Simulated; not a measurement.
## SrTe (WC-type structure)

The computed numbers are results of PBE, scalar-relativistic (no spin polarisation) in a plane-wave PAW code at 420 eV, 10×10×8 k-mesh, Gaussian smearing of 0.05 eV. The datasets are the program's generated set soft_2.

```
Sr Te
1.0
     4.59066    0.00000    0.00000
    -2.29533    3.97563    0.00000
     0.00000    0.00000    4.22001
Sr Te
1 1
Direct
  0.00000 0.00000 0.00000
  0.66667 0.33333 0.50000
```

This is a trial structure: the heavier alkaline earths' oxides and chalcogenides take the rock-salt structure.

The geometry was relaxed with PBE and stays fixed; the gap of the first row includes a band path, the others are on their meshes. A negative pressure means that the level wants a smaller cell.

| level | k-mesh | gap (eV) | P (GPa) | rough cost (core-min) |
| --- | --- | --- | --- | --- |
| PBE | 10×10×8 | 1.86 | 0.0 | – |
| r²SCAN | 10×10×8, 500 eV | 2.29 | -0.2 | 0.4 |
| PBE with spin–orbit coupling | 10×10×8 | 1.73 | 0.0 | 1.1 |
| LDA | 10×10×8 | 1.69 | -2.7 | 0.18 |

**Question.** What do the gap and the pressure become under PBEsol (10×10×8)?

**Answer.** Gap 1.77 eV, pressure -1.6 GPa; cost about 11 core-seconds.

**Question.** What do the gap and the pressure become under HSE06 (4×4×4)?

**Answer.** Gap 2.65 eV, pressure -0.3 GPa; cost about 29 core-seconds.

**Why the levels differ.**

To first order a pressure P at this geometry moves the equilibrium volume by ΔV/V ≈ P/B0, with B0 = 30 GPa from PBE's equation of state: r²SCAN −0.19/30.5 = −0.6 %, about 38.3 Å³/atom; PBEsol −1.56/30.5 = −5.1 %, about 36.5 Å³/atom; LDA −2.74/30.5 = −9.0 %, about 35.0 Å³/atom; HSE06 −0.29/30.5 = −1.0 %, about 38.1 Å³/atom (from 38.51). These are estimates, not relaxations, and those over 6 % overshoot where the cell shrinks, since it stiffens.

The pressures rise from LDA over PBEsol to PBE. The gradient terms favour an uneven density and so weaken the binding; PBEsol's are smaller than PBE's, and LDA has none.

Spin–orbit coupling narrows the gap on the mesh by 0.13 eV: it mixes and splits the levels near the band edges, and the outer parts move into the gap.

HSE06 widens the gap from 1.86 to 2.65 eV (meshes differ): its quarter of short-range exact exchange removes part of the self-interaction that holds occupied states too high in PBE.

Semilocal functionals underestimate band gaps, commonly by a third or more.

The hybrid's mesh is coarser. The hybrid's pressure is less tightly converged. Pressures are a third of the stress tensor's trace; costs are rough, on shared cores (Arm Neoverse V2).
